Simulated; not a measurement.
# CuI (wurtzite) under strain

CuI (wurtzite), relaxed with r2SCAN. Space group P6_3mc (No. 186), hexagonal; conventional cell a = 4.246 Å, c = 7.001 Å, 27.33 Å³ an atom. Cu has 4 I at 2.60–2.61 Å; I has 4 Cu at 2.60–2.61 Å.

The axes x, y and z are those of this cell:
```yaml
crystal:
  lattice:
    - [4.24646, 0.00000, 0.00000]
    - [-2.12323, 3.67754, 0.00000]
    - [0.00000, 0.00000, 7.00056]
  atoms:
    - { symbol: Cu, position: [0.33333, 0.66667, 0.00154] }
    - { symbol: Cu, position: [0.66667, 0.33333, 0.50154] }
    - { symbol: I, position: [0.33333, 0.66667, 0.37346] }
    - { symbol: I, position: [0.66667, 0.33333, 0.87346] }
```

Unstrained: The PBE gap is direct at Γ: 1.212 eV. r2SCAN gives a direct gap of 1.715 eV at Γ. Meshes: PBE 12×12×4, r2SCAN 12×12×4. Strains are changes of length per length. After each strain the atoms were relaxed again with r2SCAN within the symmetry that the strain leaves, so tilts or polar shifts that break it weren't tested; points keep the names that they have in the unstrained zone. These are computed values for a spin-unpolarised cell that may be hypothetical; none is a measurement.

Changes of the least gap in eV (an overlap counts as a negative gap):
```csv
strain,volume change (%),space group,PBE,r2SCAN,"energy rise, r2SCAN (meV/atom)"
uniaxial +1.5 % along z,+1.5,P6_3mc,-0.062,-0.066,1.5
"epitaxial -2.0 % in the xy plane, free normal strain +1.43 %",-2.6,P6_3mc,+0.014,+0.017,5.6
uniaxial +2.5 % along x,+2.5,Cmc2_1,-0.074,-0.078,3.4
```

Uniaxial +1.5 % along z, other directions held. r2SCAN: the gap goes from 1.715 to 1.649 eV (-0.066 eV); with r2SCAN the top three valence levels at Γ, grouped 2+1 from the top over 79 meV, become 2+1 over 93 meV. Stress change with r2SCAN, compression positive: xx -0.39, yy -0.39, zz -1.17 GPa.

Epitaxial -2.0 % in the xy plane, free normal strain +1.43 %. r2SCAN: the gap goes from 1.715 to 1.732 eV (+0.017 eV); with r2SCAN the top three valence levels at Γ, grouped 2+1 from the top over 79 meV, become 2+1 over 135 meV. Stress change with r2SCAN, compression positive: xx +1.70, yy +1.70, zz +0.02 GPa.

Uniaxial +2.5 % along x, other directions held. r2SCAN: the gap goes from 1.715 to 1.637 eV (-0.078 eV); with r2SCAN the top three valence levels at Γ, grouped 2+1 from the top over 79 meV, become 1+1+1 over 79 meV. Stress change with r2SCAN, compression positive: xx -1.53, yy -0.81, zz -0.63 GPa.

Spin-orbit coupling is left out, which matters wherever the heavy atoms make up the band edges.

The splittings at Γ are without spin-orbit coupling, which regroups them where it is of like size or larger.

Wall times with 4 atoms in the input: PBE single point (4 runs), 27 to 62 s each; r2SCAN single point (4 runs), 52 s to 2.2 min each. They ran on 2 threads (processor not recorded). Launch command: `dft run input.yaml --threads 2 --pin off --max-ram 2211MiB --backend cpu --events-out ev --progress --plain --runs-dir out`. This isn't a like-for-like benchmark. The program was a development build.
